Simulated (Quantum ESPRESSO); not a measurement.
# CuO (P-6m2) in Quantum ESPRESSO: a series of runs

One crystal, CuO, is run at these levels: PBEsol; tasks: band structure, single point, equation of state.

Everything below comes from runs of Quantum ESPRESSO 7.5. Logs are shortened: lines on timing, memory, paths and dates and some standing lists are left out, and cuts for length are marked.

**1. The crystal as given**

Symmetry: P-6m2, No. 187, hexagonal system. The conventional cell has a = 2.836 Å, b = 2.836 Å, c = 2.768 Å, α = 90.00°, β = 90.00°, γ = 120.00°. Around Cu (site symmetry -6m2) lie 6 O at 2.14 Å. O (site symmetry -6m2) has 6 Cu at 2.14 Å as nearest neighbours.

Measurements of this composition are mostly on another form, of space group No. 15.

**2. Band structure, PBEsol**

Input file pw.in:

```
&CONTROL
  calculation = 'scf'
  prefix = 'pwscf'
  outdir = './tmp'
  pseudo_dir = './pseudo'
  tprnfor = .true.
  tstress = .true.
  disk_io = 'low'
/
&SYSTEM
  ibrav = 0
  celldm(1) = 8
  nat = 2
  ntyp = 2
  ecutwfc = 56
  ecutrho = 448
  nbnd = 19
  occupations = 'smearing'
  smearing = 'fd'
  degauss = 0.00367493
/
&ELECTRONS
  conv_thr = 4d-10
  electron_maxstep = 120
  mixing_beta = 0.5
/
ATOMIC_SPECIES
Cu    63.5460 cu_pbesol_v1.2.uspp.F.UPF
O     15.9990 o_pbesol_v1.2.uspp.F.UPF
CELL_PARAMETERS alat
  0.6699847072874   0.0000000000000   0.0000000000000
 -0.3349923524626   0.5802237769764   0.0000000000000
  0.0000000000000   0.0000000000000   0.6538718795346
ATOMIC_POSITIONS crystal
Cu     0.0000000000    0.0000000000    0.0000000000
O      0.6666666667    0.3333333333    0.5000000000
K_POINTS automatic
11 11 10 0 0 0
```

Input file bands.in:

```
&CONTROL
  calculation = 'bands'
  prefix = 'pwscf'
  outdir = './tmp'
  pseudo_dir = './pseudo'
  disk_io = 'low'
  verbosity = 'high'
/
&SYSTEM
  ibrav = 0
  celldm(1) = 8
  nat = 2
  ntyp = 2
  ecutwfc = 56
  ecutrho = 448
  nbnd = 19
  occupations = 'smearing'
  smearing = 'fd'
  degauss = 0.00367493
/
&ELECTRONS
  conv_thr = 1d-08
  electron_maxstep = 120
  mixing_beta = 0.5
  diago_full_acc = .true.
  startingwfc = 'random'
/
ATOMIC_SPECIES
Cu    63.5460 cu_pbesol_v1.2.uspp.F.UPF
O     15.9990 o_pbesol_v1.2.uspp.F.UPF
CELL_PARAMETERS alat
  0.6699847072874   0.0000000000000   0.0000000000000
 -0.3349923524626   0.5802237769764   0.0000000000000
  0.0000000000000   0.0000000000000   0.6538718795346
ATOMIC_POSITIONS crystal
Cu     0.0000000000    0.0000000000    0.0000000000
O      0.6666666667    0.3333333333    0.5000000000
K_POINTS crystal
60
 0.0000000000  0.0000000000  0.0000000000 1
 0.0833333333  0.0000000000  0.0000000000 1
 0.1666666667  0.0000000000  0.0000000000 1
 0.2500000000  0.0000000000  0.0000000000 1
 0.3333333333  0.0000000000  0.0000000000 1
 0.4166666667  0.0000000000  0.0000000000 1
 0.5000000000  0.0000000000  0.0000000000 1
 0.4444444444  0.1111111111  0.0000000000 1
 0.3888888889  0.2222222222  0.0000000000 1
 0.3333333333  0.3333333333  0.0000000000 1
 0.2916666667  0.2916666667  0.0000000000 1
 0.2500000000  0.2500000000  0.0000000000 1
 0.2083333333  0.2083333333  0.0000000000 1
 0.1666666667  0.1666666667  0.0000000000 1
 0.1250000000  0.1250000000  0.0000000000 1
 0.0833333333  0.0833333333  0.0000000000 1
 0.0416666667  0.0416666667  0.0000000000 1
 0.0000000000  0.0000000000  0.0000000000 1
 0.0000000000  0.0000000000  0.0833333333 1
 0.0000000000  0.0000000000  0.1666666667 1
 0.0000000000  0.0000000000  0.2500000000 1
 0.0000000000  0.0000000000  0.3333333333 1
 0.0000000000  0.0000000000  0.4166666667 1
 0.0000000000  0.0000000000  0.5000000000 1
 0.0714285714  0.0000000000  0.5000000000 1
 0.1428571429  0.0000000000  0.5000000000 1
 0.2142857143  0.0000000000  0.5000000000 1
 0.2857142857  0.0000000000  0.5000000000 1
 0.3571428571  0.0000000000  0.5000000000 1
 0.4285714286  0.0000000000  0.5000000000 1
 0.5000000000  0.0000000000  0.5000000000 1
 0.4583333333  0.0833333333  0.5000000000 1
 0.4166666667  0.1666666667  0.5000000000 1
 0.3750000000  0.2500000000  0.5000000000 1
 0.3333333333  0.3333333333  0.5000000000 1
 0.2962962963  0.2962962963  0.5000000000 1
 0.2592592593  0.2592592593  0.5000000000 1
 0.2222222222  0.2222222222  0.5000000000 1
 0.1851851852  0.1851851852  0.5000000000 1
 0.1481481481  0.1481481481  0.5000000000 1
 0.1111111111  0.1111111111  0.5000000000 1
 0.0740740741  0.0740740741  0.5000000000 1
 0.0370370370  0.0370370370  0.5000000000 1
 0.0000000000  0.0000000000  0.5000000000 1
 0.5000000000  0.0000000000  0.5000000000 1
 0.5000000000  0.0000000000  0.4285714286 1
 0.5000000000  0.0000000000  0.3571428571 1
 0.5000000000  0.0000000000  0.2857142857 1
 0.5000000000  0.0000000000  0.2142857143 1
 0.5000000000  0.0000000000  0.1428571429 1
 0.5000000000  0.0000000000  0.0714285714 1
 0.5000000000  0.0000000000  0.0000000000 1
 0.3333333333  0.3333333333  0.0000000000 1
 0.3333333333  0.3333333333  0.0714285714 1
 0.3333333333  0.3333333333  0.1428571429 1
 0.3333333333  0.3333333333  0.2142857143 1
 0.3333333333  0.3333333333  0.2857142857 1
 0.3333333333  0.3333333333  0.3571428571 1
 0.3333333333  0.3333333333  0.4285714286 1
 0.3333333333  0.3333333333  0.5000000000 1
```

Potentials or basis: GBRV 1.5 PBEsol.

Command:

```bash
$ OMP_NUM_THREADS=1 pw.x -in pw.in > pw.out
$ OMP_NUM_THREADS=1 pw.x -in bands.in > bands.out
```

pw.out:

```text
This program is part of the open-source Quantum ESPRESSO suite
     for quantum simulation of materials; please cite
         "P. Giannozzi et al., J. Phys.:Condens. Matter 21 395502 (2009);
         "P. Giannozzi et al., J. Phys.:Condens. Matter 29 465901 (2017);
         "P. Giannozzi et al., J. Chem. Phys. 152 154105 (2020);
     in publications or presentations arising from this work. More details at

     Message from routine setup:
     using ibrav=0 with symmetry is DISCOURAGED, use correct ibrav instead

     G-vector sticks info
     --------------------
     sticks:   dense  smooth     PW     G-vecs:    dense   smooth      PW
     Sum         889     439    139                20771     7351    1305

     Using Slab Decomposition

     bravais-lattice index     =            0
     lattice parameter (alat)  =       8.0000  a.u.
     unit-cell volume          =     130.1437 (a.u.)^3
     number of atoms/cell      =            2
     number of atomic types    =            2
     number of electrons       =        25.00
     number of Kohn-Sham states=           19
     kinetic-energy cutoff     =      56.0000  Ry
     charge density cutoff     =     448.0000  Ry
     scf convergence threshold =      4.0E-10
     mixing beta               =       0.5000
     number of iterations used =            8  plain     mixing
     Exchange-correlation= SLA  PW   PSX  PSC
                           (   1   4  10   8   0   0   0)

     celldm(1)=   8.000000  celldm(2)=   0.000000  celldm(3)=   0.000000
     celldm(4)=   0.000000  celldm(5)=   0.000000  celldm(6)=   0.000000

     crystal axes: (cart. coord. in units of alat)
               a(1) = (   0.669985   0.000000   0.000000 )
               a(2) = (  -0.334992   0.580224   0.000000 )
               a(3) = (   0.000000   0.000000   0.653872 )

     reciprocal axes: (cart. coord. in units 2 pi/alat)
               b(1) = (  1.492571  0.861736 -0.000000 )
               b(2) = (  0.000000  1.723473  0.000000 )
               b(3) = (  0.000000 -0.000000  1.529352 )

     PseudoPot. # 1 for Cu read from file:
     cu_pbesol_v1.2.uspp.F.UPF
     Pseudo is Ultrasoft + core correction, Zval = 19.0
     Generated by new atomic code, or converted to UPF format
     Using radial grid of  867 points,  6 beta functions with:
                l(1) =   0
                l(2) =   0
                l(3) =   1
                l(4) =   1
                l(5) =   2
                l(6) =   2
     Q(r) pseudized with  8 coefficients,  rinner =    1.150   1.150   1.150
                                                       1.150   1.150

     PseudoPot. # 2 for O  read from file:
     o_pbesol_v1.2.uspp.F.UPF
     Pseudo is Ultrasoft + core correction, Zval =  6.0
     Generated by new atomic code, or converted to UPF format
     Using radial grid of  737 points,  5 beta functions with:
                l(1) =   0
                l(2) =   0
                l(3) =   1
                l(4) =   1
                l(5) =   2
     Q(r) pseudized with  8 coefficients,  rinner =    0.900   0.900   0.900
                                                       0.900   0.900

     atomic species   valence    mass     pseudopotential
     Cu               19.00    63.54600     Cu( 1.00)
     O                 6.00    15.99900     O ( 1.00)

     12 Sym. Ops. (no inversion) found

   Cartesian axes

     site n.     atom                  positions (alat units)
         1        Cu     tau(   1) = (   0.0000000   0.0000000   0.0000000  )
         2        O      tau(   2) = (   0.3349924   0.1934079   0.3269359  )

     number of k points=    96  Fermi-Dirac smearing, width (Ry)=  0.0037
                       cart. coord. in units 2pi/alat
        k(    1) = (   0.0000000   0.0000000   0.0000000), wk =   0.0016529
        k(    2) = (   0.0000000   0.0000000   0.1529352), wk =   0.0033058
        k(    3) = (   0.0000000   0.0000000   0.3058703), wk =   0.0033058
        k(    4) = (   0.0000000   0.0000000   0.4588055), wk =   0.0033058
        k(    5) = (   0.0000000   0.0000000   0.6117406), wk =   0.0033058
        k(    6) = (   0.0000000   0.0000000  -0.7646758), wk =   0.0016529
[... 88 lines left out ...]
        k(   95) = (   0.4070649   0.8617365   0.6117406), wk =   0.0198347
        k(   96) = (   0.4070649   0.8617365  -0.7646758), wk =   0.0099174

     Dense  grid:    20771 G-vectors     FFT dimensions: (  40,  40,  36)

     Smooth grid:     7351 G-vectors     FFT dimensions: (  25,  25,  25)

     Check: negative core charge=   -0.000002

     Initial potential from superposition of free atoms

     starting charge      24.0000, renormalised to      25.0000
     Starting wfcs are   17 randomized atomic wfcs +    2 random wfcs

     Self-consistent Calculation

     iteration #  1     ecut=    56.00 Ry     beta= 0.50
     Davidson diagonalization with overlap
     ethr =  1.00E-02,  avg # of iterations =  5.0

     total energy              =    -434.41154995 Ry
     estimated scf accuracy    <       2.27526232 Ry

     iteration #  2     ecut=    56.00 Ry     beta= 0.50
     Davidson diagonalization with overlap
     ethr =  9.10E-03,  avg # of iterations =  2.6

     total energy              =    -435.21223518 Ry
     estimated scf accuracy    <       4.39830181 Ry

     iteration #  3     ecut=    56.00 Ry     beta= 0.50
     Davidson diagonalization with overlap
     ethr =  9.10E-03,  avg # of iterations =  2.0
[... 57 lines left out ...]
     total energy              =    -435.63226399 Ry
     estimated scf accuracy    <       0.00000002 Ry

     iteration # 12     ecut=    56.00 Ry     beta= 0.50
     Davidson diagonalization with overlap
     ethr =  6.30E-11,  avg # of iterations =  2.0

     total energy              =    -435.63226399 Ry
     estimated scf accuracy    <          4.3E-09 Ry

     iteration # 13     ecut=    56.00 Ry     beta= 0.50
     Davidson diagonalization with overlap
     ethr =  1.74E-11,  avg # of iterations =  1.8

     End of self-consistent calculation

          k = 0.0000 0.0000 0.0000 (   901 PWs)   bands (ev):

   -99.6849 -57.3546 -57.1622 -57.1622  -7.1339   8.4297   8.4297   8.8083
     9.3751  10.3169  10.3169  11.8973  11.8973  13.0276  27.0384  28.5232
    28.5232  30.4981  32.9498

          k = 0.0000 0.0000 0.1529 (   907 PWs)   bands (ev):

   -99.6847 -57.3568 -57.1621 -57.1621  -7.0497   8.0673   8.4739   8.4739
     9.5570  10.2353  10.2353  11.9230  11.9230  13.6368  26.3621  28.7489
    28.7489  30.9756  33.2957

          k = 0.0000 0.0000 0.3059 (   931 PWs)   bands (ev):

   -99.6844 -57.3624 -57.1616 -57.1616  -6.8183   6.7352   8.5885   8.5885
     9.8357  10.0553  10.0553  11.9556  11.9556  14.8758  24.7967  29.4171
    29.4171  32.2585  34.0556
[... 547 lines left out ...]
          k = 0.4071 0.8617 0.6117 (   907 PWs)   bands (ev):

   -99.6814 -57.3715 -57.1794 -57.1749  -5.2730   6.3019   6.3968   7.5785
     9.8663  10.4703  10.5887  11.5235  12.2973  18.2212  19.9613  24.7318
    26.3215  27.3209  37.2186

          k = 0.4071 0.8617-0.7647 (   922 PWs)   bands (ev):

   -99.6812 -57.3736 -57.1792 -57.1747  -5.2200   6.1804   6.3163   7.7683
     9.8809  10.4680  10.5725  11.4944  12.5616  17.8533  19.7289  24.4498
    26.7334  27.1065  37.2191

     the Fermi energy is    12.0439 ev

!    total energy              =    -435.63226399 Ry
     estimated scf accuracy    <          6.8E-11 Ry
     smearing contrib. (-TS)   =      -0.00172142 Ry
     internal energy E=F+TS    =    -435.63054257 Ry

     The total energy is F=E-TS. E is the sum of the following terms:
     one-electron contribution =    -296.91961839 Ry
     hartree contribution      =     162.67170857 Ry
     xc contribution           =     -45.47224183 Ry
     ewald contribution        =    -255.91039092 Ry

     convergence has been achieved in  13 iterations

     Forces acting on atoms (cartesian axes, Ry/au):

     atom    1 type  1   force =     0.00000000    0.00000000    0.00000000
     atom    2 type  2   force =     0.00000000    0.00000000    0.00000000

     Total force =     0.000000     Total SCF correction =     0.000000

     Computing stress (Cartesian axis) and pressure

          total   stress  (Ry/bohr**3)                   (kbar)     P=      -89.82
  -0.00035390   0.00000000  -0.00000000          -52.06        0.00       -0.00
   0.00000000  -0.00035390   0.00000000            0.00      -52.06        0.00
  -0.00000000   0.00000000  -0.00112386           -0.00        0.00     -165.33

=------------------------------------------------------------------------------=
   JOB DONE.
=------------------------------------------------------------------------------=
```

Run time: 38 s. Hardware: 1 thread of Arm Neoverse V1, shared host; peak memory 0.15 GiB.

What came out:

| Property | Result |
| --- | --- |
| Free energy | -5927.0789 eV |
| Pressure | -9.0 GPa |
| Band gap on the k mesh | none (metal or under the smearing width) |

Levels at the corners of the path, in eV from the Fermi level:
| point | band 9 | band 10 | band 11 | band 12 | band 13 | band 14 | band 15 | band 16 |
| --- | --- | --- | --- | --- | --- | --- | --- | --- |
| Γ | -2.67 | -1.73 | -1.73 | -0.15 | -0.15 | 0.98 | 14.99 | 16.48 |
| M | -2.91 | -1.84 | -1.28 | -1.22 | 0.28 | 5.82 | 8.71 | 15.18 |
| K | -2.08 | -1.93 | -1.67 | -1.64 | 0.56 | 8.72 | 9.44 | 10.16 |
| Γ | -2.67 | -1.73 | -1.73 | -0.15 | -0.15 | 0.98 | 14.99 | 16.48 |
| A | -2.23 | -2.23 | -1.51 | -0.19 | -0.19 | 7.05 | 7.46 | 20.84 |
| L | -1.92 | -1.42 | -1.36 | -1.16 | 0.56 | 4.96 | 11.27 | 11.31 |
| H | -2.16 | -1.60 | -1.48 | -0.49 | 0.52 | 6.00 | 7.29 | 12.48 |
| A | -2.23 | -2.23 | -1.51 | -0.19 | -0.19 | 7.05 | 7.46 | 20.84 |
| L | -1.92 | -1.42 | -1.36 | -1.16 | 0.56 | 4.96 | 11.27 | 11.31 |
| M | -2.91 | -1.84 | -1.28 | -1.22 | 0.28 | 5.82 | 8.71 | 15.18 |
| K | -2.08 | -1.93 | -1.67 | -1.64 | 0.56 | 8.72 | 9.44 | 10.16 |
| H | -2.16 | -1.60 | -1.48 | -0.49 | 0.52 | 6.00 | 7.29 | 12.48 |

Caveat: an odd number of electrons without spin polarisation forces a metal; a magnetic or distorted state may lie lower; the run has no spin polarisation; semilocal functionals often make such compounds metallic where correlation or magnetic order opens a gap, which also shifts bond lengths.

(Continued in part 2 of 2.)
